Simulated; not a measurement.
Method: DFT PBE, scalar-relativistic, plane waves, PAW. Settings: cutoff 420 eV, Γ-centred meshes spaced at most about 0.3 Å⁻¹, and about 0.25 Å⁻¹ or finer for metals (2π included), Gaussian smearing. Spin is collinear.

All energies are static (0 K, no zero-point motion).

Compare these two cells of CaVC4N4, each relaxed at this level.

1. (parallel moments up to 1.7 μB)

```
CELL_PARAMETERS angstrom
6.53515 0.00000 0.00000
0.00000 6.53515 0.00000
0.00000 0.00000 6.53515
ATOMIC_POSITIONS crystal
Ca 0.00000 0.00000 0.00000
V 0.50000 0.50000 0.50000
C 0.22085 0.22085 0.22085
C 0.22085 0.77915 0.77915
C 0.77915 0.22085 0.77915
C 0.77915 0.77915 0.22085
N 0.32482 0.32482 0.32482
N 0.32482 0.67517 0.67517
N 0.67517 0.32482 0.67517
N 0.67517 0.67517 0.32482
```

2. (parallel moments up to 1.7 μB)

```
CELL_PARAMETERS angstrom
6.45543 0.00000 0.00000
0.00000 6.45543 0.00000
0.00000 0.00000 6.45543
ATOMIC_POSITIONS crystal
Ca 0.50000 0.50000 0.50000
V 0.00000 0.00000 0.00000
C 0.18496 0.18496 0.18496
C 0.18496 0.81503 0.81503
C 0.81503 0.18496 0.81503
C 0.81503 0.81503 0.18496
N 0.28995 0.28995 0.28995
N 0.28995 0.71005 0.71005
N 0.71005 0.28995 0.71005
N 0.71005 0.71005 0.28995
```

Question: Which placement of the atoms is lower in energy, and by how much?

Answer: Cell 2 is lower, by 82 meV/atom. The two share one framework of sites and differ in which element sits where. Cell 1 has space group P-43m (No. 215), 27.9 Å³/atom and no gap on its mesh; cell 2 has space group P-43m (No. 215), 26.9 Å³/atom and no gap. The shortest distance is 1.18 Å (C–N) in cell 1 and 1.17 Å (C–N) in cell 2. The denser one is the lower, and pressure would at first widen the difference. Even the lower one lies +0.05 eV/atom against the reference forms of the elements (uncorrected), a margin that errors in the energy of the gaseous reference can exceed. In cell 1, Ca has 4 C at 2.50 Å; V is surrounded by 4 N at 1.98 Å; C is surrounded by 1 N at 1.18 Å and 1 Ca at 2.50 Å; around N lie 1 C at 1.18 Å and 1 V at 1.98 Å. In cell 2, Ca is surrounded by 4 N at 2.35 Å; V is surrounded by 4 C at 2.07 Å; C is surrounded by 1 N at 1.17 Å and 1 V at 2.07 Å; N is surrounded by 1 C at 1.17 Å and 1 Ca at 2.35 Å. Both come from invented guesses.

In such compounds of V a zero gap at this level may well be an artefact, since no Hubbard U is applied. The magnetic state reached may not be the lowest. Cells relaxed within their symmetry can be saddle points.
